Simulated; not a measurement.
Theory: DFT PBE, scalar-relativistic, plane waves, PAW, and for the lanthanide a 4f-in-core norm-conserving potential. Cutoff 690 eV, Γ-centred meshes of about 0.25 Å⁻¹ or finer for metals and 0.3 Å⁻¹ for insulators (2π included), Gaussian smearing. No spin polarisation.

These are static total energies at zero pressure.

Two forms of TbHgB4 were relaxed alike.

1.

```
CELL_PARAMETERS angstrom
-1.58628 2.90104 4.13042
1.58628 -2.90104 4.13042
1.58628 2.90104 -4.13042
ATOMIC_POSITIONS crystal
Tb 0.00000 0.50000 0.50000
B 0.57087 0.75414 0.81673
B 0.93741 0.75414 0.18327
B 0.42913 0.24586 0.18327
B 0.06259 0.24586 0.81673
Hg 0.50000 0.50000 0.00000
```

2.

```
CELL_PARAMETERS angstrom
-1.60877 2.65443 4.20900
1.60877 -2.65443 4.20900
1.60877 2.65443 -4.20900
ATOMIC_POSITIONS crystal
Tb 0.50000 0.50000 0.00000
B 0.08454 0.76710 0.31744
B 0.44966 0.76710 0.68256
B 0.91546 0.23290 0.68256
B 0.55034 0.23290 0.31744
Hg 0.00000 0.00000 0.00000
```

**Question.** Which form is favoured at zero pressure, and by what margin per atom?

**Answer.** Cell 2 is lower, by 102 meV/atom. Cell 1 has space group Immm (No. 71), 12.7 Å³/atom and no gap on its mesh; cell 2 has space group Immm (No. 71), 12.0 Å³/atom and no gap. Counting B atoms around Hg and Tb (those within 1.25 times the shortest such distance or 1.15 times the sum of covalent radii; a plus sign parts nearer from farther groups; the shortest distance is added where it is long for a bond), cell 1 has Tb 12, Hg 4 and cell 2 has Tb 12, Hg 4+8 from 2.6 Å. Cell 1 holds B–B chains (shortest 1.77 Å); cell 2 holds B–B nets (shortest 1.78 Å). The denser one is the lower, and pressure would at first widen the difference. In cell 1, Tb has 12 B at 2.79 Å, 2 Hg at 2.90 Å and 2 Tb at 3.17 Å; B is surrounded by 2 B at 1.77 Å, 1 B at 2.13 Å, 1 Hg at 2.35 Å and 3 Tb at 2.79 Å; Hg has 4 B at 2.35 Å and 2 Tb at 2.90 Å. In cell 2, around Tb lie 12 B at 2.71–2.81 Å and 4 Hg at 3.10 Å; B has 2 B at 1.78 Å, 1 B at 1.94 Å, 1 Hg at 2.59 Å, 3 Tb at 2.71–2.81 Å and 2 Hg at 2.93 Å; Hg has 4 B at 2.59 Å, 8 B at 2.93 Å and 4 Tb at 3.10 Å. Both come from trial cells of a structure search.

Spin–orbit coupling, which can matter for Hg, is left out. Cells relaxed within their symmetry can be saddle points.

The lanthanide is trivalent by construction, without f bands, f moments or other valences.

Wall-clock times, where recorded: PBE cell relaxation (2 runs, 6 atoms), 2.1 to 4.4 min each on one thread; PBE phonon run, 5.2 min on 3 threads. They ran on AMD EPYC 9R45 (Zen 5). Launch command of the longest: `dft run input.yaml --threads 3 --pin off --max-ram 8448MiB --backend cpu --events-out ev --progress --plain --runs-dir out`. Each time covers all that its run computed. The hosts were shared with other jobs. The program was a development build.
